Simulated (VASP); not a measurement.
Runs of VASP 6.6.1 on Cu3N. It takes space group Pm-3m (No. 221, cubic). The conventional cell has a = 3.820 Å, b = 3.820 Å, c = 3.820 Å, α = 90.00°, β = 90.00°, γ = 90.00°. Cu (site symmetry 4/mmm) is surrounded by 2 N at 1.91 Å. N (site symmetry m-3m) has 6 Cu at 1.91 Å as nearest neighbours. The cell was built by a generator and needn't be a form met in nature.

```csv
task,level,potentials or basis,cell,k mesh,cutoff (eV),grid for exact exchange (PRECFOCK),screening parameter,gap on the mesh (eV),pressure (GPa),relaxed volume (Å³/atom)
relaxation of cell and atoms,PBE,"VASP PAW PBE potentials, release 64 (Cu, N)",relaxed,8 × 8 × 8,600,-,-,(c),0.0,14.09
relaxation of cell and atoms,r2SCAN,"VASP PAW PBE potentials, release 64 (Cu, N)",relaxed,8 × 8 × 8,600,-,-,(b),0.1,13.66
band structure,r2SCAN,"VASP PAW PBE potentials, release 64 (Cu, N)",as given,8 × 8 × 8,520,-,-,0.34,-2.5,-
band structure,PBE,"VASP PAW PBE potentials, release 64 (Cu, N)",as given,8 × 8 × 8,520,-,-,0.23,(a),-
band structure,HSE06,"VASP PAW PBE potentials, release 64 (Cu, N)",as given,6 × 6 × 6,520,Fast,0.2 1/A,1.00,0.4,-
relaxation of cell and atoms,LDA,"VASP PAW LDA potentials, release 64 (Cu, N)",relaxed,8 × 8 × 8,600,-,-,none,0.0,12.96
```

Alike in all rows: no spin polarisation; smearing gaussian 0.02 eV.

Question: Estimate the missing entries.

Answer: (a) 1.2; (b) 0.27; (c) 0.26.

Caveats: the PAW data sets were made with another functional, which shifts forces and pressure a little (some runs); the run has no spin polarisation (some runs).

A k mesh can miss the band edges.

A gap of «none» marks a metal or a gap under the smearing width.

Wall time of the runs with 4 atoms in the input: PBE band structure, 45 s; PBE cell relaxation, 1.7 min; LDA cell relaxation, 1.8 min; r2SCAN cell relaxation, 2.5 min; r2SCAN band structure, 2.9 min; HSE06 band structure, 1.8 h. They ran on one MPI rank of various AMD EPYC and Intel Xeon processors. Launch command: `mpirun -np 1 vasp_std > vasp.out`. This isn't a like-for-like benchmark. The hosts were shared, so the times are rough.
